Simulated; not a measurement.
The calculation used DFT PBE, scalar-relativistic, plane waves, PAW. Settings: cutoff 420 eV, Γ-centred meshes spaced at most about 0.3 Å⁻¹, and about 0.25 Å⁻¹ or finer for metals (2π included), Gaussian smearing. No spin polarisation.

Temperature and zero-point effects are left out.

Two relaxed structures of Bi2TeO4:

A.

Space group R-3m:H (No. 166). a = 3.878 Å, b = 3.878 Å, c = 25.789 Å, α = 90.00°, β = 90.00°, γ = 120.00°
| atom | site | symmetry | x | y | z |
| --- | --- | --- | --- | --- | --- |
| Bi | 6c | 3m | 0.3333 | 0.6667 | 0.8943 |
| Te | 3a | -3m | 0.0000 | 0.0000 | 0.0000 |
| O | 6c | 3m | 0.3333 | 0.6667 | 0.8020 |
| O | 6c | 3m | 0.6667 | 0.3333 | 0.7070 |

B.

Space group I4/mmm (No. 139). a = 4.261 Å, b = 4.261 Å, c = 12.537 Å, α = 90.00°, β = 90.00°, γ = 90.00°
```json
{"atom": "Bi", "site": "4e", "symmetry": "4mm", "x": "0.0000", "y": "0.0000", "z": "0.3376"}
{"atom": "Te", "site": "2a", "symmetry": "4/mmm", "x": "0.0000", "y": "0.0000", "z": "0.0000"}
{"atom": "O", "site": "4c", "symmetry": "mmm.", "x": "0.0000", "y": "0.5000", "z": "0.0000"}
{"atom": "O", "site": "4d", "symmetry": "-4m2", "x": "0.0000", "y": "0.5000", "z": "0.2500"}
```

Question: Which form is favoured at zero pressure, and by what margin per atom?

Answer: B is lower, by 112 meV/atom. A has space group R-3m (No. 166), 16.0 Å³/atom and no gap on its mesh; B has space group I4/mmm (No. 139), 16.3 Å³/atom and no gap. Counting O atoms around Bi and Te (those within 1.25 times the shortest such distance or 1.15 times the sum of covalent radii, 1.27 where that leaves under three; a plus sign parts nearer from farther groups; the shortest distance is added where it exceeds 1.18 times the sum of covalent radii), A has Bi 4+3, Te 6 from 2.5 Å and B has Bi 4+4, Te 4. In A, Bi has 4 O at 2.37–2.38 Å and 3 O at 2.80 Å; Te is surrounded by 6 O at 2.47 Å; around O on its first site lie 4 Bi at 2.37–2.38 Å and 3 O at 2.76 Å; 1 more site not described. In B, Bi has 4 O at 2.40 Å and 4 O at 2.95 Å; Te is surrounded by 4 O at 2.13 Å; O on a site of symmetry mmm is surrounded by 2 Te at 2.13 Å and 4 Bi at 2.95 Å; 1 more site not described. Both come from invented guesses.

No dispersion correction is applied, so the spacing and binding between layers, chains or molecules are poorly described (I4/mmm), and this can change margins and order among such cells. Spin–orbit coupling, which can matter for Bi and Te, is left out. Cells relaxed within their symmetry can be saddle points.
